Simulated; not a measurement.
Orderings of BeCd3S4 on the zinc blende lattice

The calculation used an electronic-structure code, DFT PBE, scalar-relativistic, plane waves, PAW. All cells share a 420 eV cutoff and Γ-centred k meshes spaced at most about 0.3 Å⁻¹ (2π included). No spin polarisation.

All energies are static (0 K, no zero-point motion). Each row is a relaxed arrangement of Be and Cd on shared sites of the zinc blende type. The column n gives the unlike atoms among the 12 nearest shared sites, averaged over those sites; energies count from the lowest row.

```
row      space group    source  atoms  n (of 12)  V (Å³/atom)  gap on mesh (eV)  ΔE (meV/atom)
  1  P-4m2 (No. 115)  invented      8       4.00        22.69              1.42           46.9
  2  P-43m (No. 215)  invented      8       6.00        22.57              1.64              ?
  3  I-42m (No. 121)  invented      8       6.00        22.49              1.62            0.0
```

The cell of row 2:

```
Be Cd S
1.0
     5.65169    0.00000    0.00000
     0.00000    5.65169    0.00000
     0.00000    0.00000    5.65169
Be Cd S
1 3 4
Direct
  0.00000 0.00000 0.00000
  0.50000 0.00000 0.50000
  0.00000 0.50000 0.50000
  0.50000 0.50000 0.00000
  0.77920 0.77920 0.22080
  0.77920 0.22080 0.77920
  0.22080 0.77920 0.77920
  0.22080 0.22080 0.22080
```

Question: Estimate the missing energy, and say where the row ranks.

Answer: 18.6 meV/atom, above row 3 and below row 1. The energy falls with n on the whole, though n alone doesn't fix it. Rows 2 and 3 share n and still differ by 18.6 meV/atom, so farther pairs, strain or a change of electronic state count too. Row 2: Be has 4 S at 2.16 Å; Cd is surrounded by 4 S at 2.56 Å; around S lie 1 Be at 2.16 Å and 3 Cd at 2.56 Å.

Kohn–Sham gaps at this level usually fall short of measured ones. The lowest form computed is outside the table: Pmn2_1, 7 meV/atom below the lowest row. Only small cells were tried; in real samples the shared sites are often disordered. Some candidate types were left out of the draw beforehand, so a known form may be missing.
